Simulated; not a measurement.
GaF:

```
Ga F
1.0
     0.00000    2.57696    2.57696
     2.57696    0.00000    2.57696
     2.57696    2.57696    0.00000
Ga F
1 1
Cartesian
  1.2885 1.2885 1.2885
  0.0000 0.0000 0.0000
```

The cell was built by a generator and needn't be a form met in nature.

Base run:

```yaml
Program: an electronic-structure code
Functional: LDA
Potentials_or_basis: built-in PAW
Cutoff: 420 eV
Density_cutoff: 1680 eV
k_mesh: 7 × 7 × 7
Occupations: fermi-dirac, width 0.05 eV
Spin: spin-orbit coupling, no magnetisation
```

Its results: pressure 8.3 GPa.

**Question.** The run is repeated on the same cell with these changes: functional from LDA to PBEsol. What comes out?

**Answer.** Pressure 10.9 GPa.

PBEsol binds less tightly than LDA, so the same cell stands under more pressure.

Caveats: the PAW data sets come from PBE, with cores solved anew for the run's functional, which leaves a small shift of forces and pressure.

Not every run made on this cell is shown here.

Time and hardware: of two timed runs behind this (inputs of 2 atoms), the shorter took 6.1 s of wall time and the longer 8.6 s, on 2 threads of Arm Neoverse V2. The hosts were shared, and the program was a development build.
